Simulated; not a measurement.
two structures of Sr3Mg, a comparison of enthalpies under pressure

Program: the Python package of the program (0.2.0).

`transition_sr3mg.py`
```python
"""Enthalpies of two structures of Sr3Mg under pressure."""

import warnings

import dft as az
import numpy as np
import pandas as pd

FUNCTIONAL = "LDA"
ECUT = 520
K_SPACING = 0.3
FILLING = "gaussian"
SIGMA = 0.05


def reo3(a_site, b_site, a):
    return (
        az.Lattice.cubic(a)
        .space_group(221)
        .atom(a_site, (0, 0, 0))
        .atom(b_site, (0.5, 0, 0))
    )


def cu3au(A, B, a):
    return (
        az.Lattice.cubic(a)
        .space_group(221)
        .atom(A, (0, 0, 0))
        .atom(B, (0, 0.5, 0.5))
    )


def solve(name, crystal, pressure=0.0):
    calc = (
        crystal.calculation()
        .functional(FUNCTIONAL)
        .basis(ECUT)
        .kpoints(spacing=K_SPACING)
        .occupations(FILLING, width=SIGMA)
    )
    calc = calc.relax(force_tolerance=0.01, cell=True, pressure=pressure)
    return calc.run(threads=1, backend="cpu")


def volume_per_atom(outcome):
    return abs(np.linalg.det(outcome.lattice.cell_ang)) / len(outcome.lattice.sites)

warnings.simplefilter("ignore")

phases = {}
phases["ReO3"] = reo3("Mg", "Sr", 6.11)
phases["Cu3Au"] = cu3au("Mg", "Sr", 5.6)

# enthalpy per atom at each pressure
pressures = [0, 5, 10, 20]
enthalpy, volume = {name: [] for name in phases}, {name: [] for name in phases}
for p in pressures:
    for name, crystal in phases.items():
        o = solve(name, crystal, pressure=p)
        volume[name].append(volume_per_atom(o))
        enthalpy[name].append(o.report["energy_sigma0_ev"] / len(o.lattice.sites) + p * volume[name][-1] / 160.21766)
gap = np.array(enthalpy["Cu3Au"]) - np.array(enthalpy["ReO3"])
rows = [(p, va, vb, 1000 * d) for p, va, vb, d in zip(pressures, volume["ReO3"], volume["Cu3Au"], gap)]
print(pd.DataFrame(rows, columns=["P (GPa)", "V ReO3 (A^3/atom)", "V Cu3Au (A^3/atom)", "H(Cu3Au) - H(ReO3) (meV/atom)"]).round(4).to_string(index=False))
crossings = [p0 - g0 * (p1 - p0) / (g1 - g0) for p0, p1, g0, g1 in zip(pressures, pressures[1:], gap, gap[1:]) if g0 * g1 < 0]
print("crossing near", [round(float(p), 1) for p in crossings], "GPa") if crossings else print("no crossing in this range")
```

```console
$ python transition_sr3mg.py
 P (GPa)  V ReO3 (A^3/atom)  V Cu3Au (A^3/atom)  H(Cu3Au) - H(ReO3) (meV/atom)
       0            66.9460             40.4022                      -470.6734
       5            48.9492             32.6532                     -1095.1228
      10            41.8394             28.7921                     -1548.7437
      20            33.3926             24.2849                     -2250.8651
no crossing in this range
```

What to keep in mind:
- Total energies depend on the potentials; only differences at equal settings carry meaning.
- At a fixed pressure a relaxation lowers the enthalpy F + PV, while F alone can rise.
- Only these two structures are compared, at zero temperature and with their symmetry kept; either may be hypothetical, and another phase may be lower than both. Differences under about 40 meV an atom lie within the error of mesh and functional.
- The cells are prototypes set up for this calculation and needn't exist.
- Run time: 2.1 min on 1 thread of Arm Neoverse V2 (shared host), peak memory 0.54 GiB.
